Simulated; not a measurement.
# How settings move the G0W0 gap of BeS (wurtzite)

BeS (wurtzite), relaxed with r2SCAN; one-shot G0W0 without spin-orbit coupling. These are computed values for a spin-unpolarised cell that may be hypothetical; none is a measurement.

```cif
data_structure
_symmetry_space_group_name_H-M 'P 1'
_symmetry_Int_Tables_number 1
_cell_length_a 3.4341
_cell_length_b 3.4341
_cell_length_c 5.6604
_cell_angle_alpha 90.000
_cell_angle_beta 90.000
_cell_angle_gamma 120.000
_cell_volume 57.81
loop_
_atom_site_label
_atom_site_type_symbol
_atom_site_fract_x
_atom_site_fract_y
_atom_site_fract_z
_atom_site_occupancy
Be1 Be 0.33333 0.66667 0.00051 1
Be2 Be 0.66667 0.33333 0.50051 1
S1 S 0.33333 0.66667 0.37449 1
S2 S 0.66667 0.33333 0.87449 1
```

Gaps are read over the mesh points alone. G0W0 here is at a finite number of bands, screening cutoff and k mesh, not at the basis limit.
```
 start       potentials      frequency model   mesh  empty bands  screening cutoff (eV)  Kohn-Sham gap (eV)  G0W0 gap (eV)        rough cost
   PBE              PAW  contour deformation  6×6×2           93                     80                3.69           4.81   26 core-seconds
   PBE              PAW  contour deformation  6×6×2          217                    140                3.69           5.00  110 core-seconds
   PBE              PAW  contour deformation  6×6×2          399                    210                3.69           5.09    8 core-minutes
   PBE              PAW  contour deformation  6×6×4           93                     80                3.69           4.80   60 core-seconds
   PBE              PAW     Godby-Needs pole  6×6×2          217                    140                3.69           4.96  120 core-seconds
   PBE  norm-conserving  contour deformation  6×6×2          217                    140                3.69           4.99    7 core-minutes
   LDA              PAW  contour deformation  6×6×2          217                    140                3.47           4.91  120 core-seconds
r2SCAN              PAW  contour deformation  6×6×2          217                    140                4.09           5.23  2.3 core-minutes
```

G0W0 moves the gap on the mesh from 3.69 eV (PBE) to 5.09 eV (Γ to K). Renormalisation factors Z lie between 0.77 and 0.82.

Raising bands and cutoff together moves the gap by +0.19 eV (80 to 140 eV), then +0.09 eV (140 to 210 eV); the last step is still large, so the basis limit isn't reached. A 6×6×4 mesh in place of 6×6×2 changes the opening over PBE by -0.01 eV (the gap on the mesh by -0.01 eV). The Godby-Needs plasmon pole differs from contour deformation by -0.04 eV. Norm-conserving potentials (wave cutoff 1800 eV against 420 eV) shift the quasiparticle gap by -0.01 eV and the PBE gap by 0.00 eV. Starting from LDA (3.47 eV against PBE's 3.69 eV) gives 4.91 eV, -0.09 eV from G0W0@PBE at the same screening cutoff. Starting from r2SCAN (4.09 eV against PBE's 3.69 eV) gives 5.23 eV, +0.23 eV from G0W0@PBE at the same screening cutoff. r2SCAN runs take a wave cutoff of 500 eV.
